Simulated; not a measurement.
**Equation of state of zinc, simple cubic**

Theory: DFT, r2SCAN, plane waves (500 eV) with PAW, scalar-relativistic. The PAW files were generated under PBE, with cores re-solved for the functional.

The cell is scaled uniformly from the relaxed one, with fractional coordinates and shape fixed. Energies are extrapolated to zero smearing, pressures are those at the given smearing. Magnetic state: spin not included.

```json
{"V (Å³/atom)": "15.133", "E − E₀ (meV/atom)": "61.7", "P (GPa)": "10.59"}
{"V (Å³/atom)": "15.821", "E − E₀ (meV/atom)": "25.7", "P (GPa)": "6.27"}
{"V (Å³/atom)": "16.509", "E − E₀ (meV/atom)": "6.3", "P (GPa)": "2.86"}
{"V (Å³/atom)": "17.197", "E − E₀ (meV/atom)": "0.0", "P (GPa)": "0.17"}
{"V (Å³/atom)": "17.885", "E − E₀ (meV/atom)": "4.0", "P (GPa)": "-1.95"}
{"V (Å³/atom)": "18.572", "E − E₀ (meV/atom)": "16.2", "P (GPa)": "-3.61"}
{"V (Å³/atom)": "19.260", "E − E₀ (meV/atom)": "34.7", "P (GPa)": "-4.90"}
```

Fit a third-order Birch-Murnaghan equation.

V₀ = 17.25 Å³/atom, B₀ = 59 GPa, B₀′ = 4.9.

Time and hardware: 7 timed runs behind this (r2SCAN equation of state) needed 3.7 to 6.4 s of wall time each (median 5.3 s), on one thread of Intel Xeon Platinum 8259CL (Skylake/Cascade Lake). The hosts were shared, and the program was a development build.
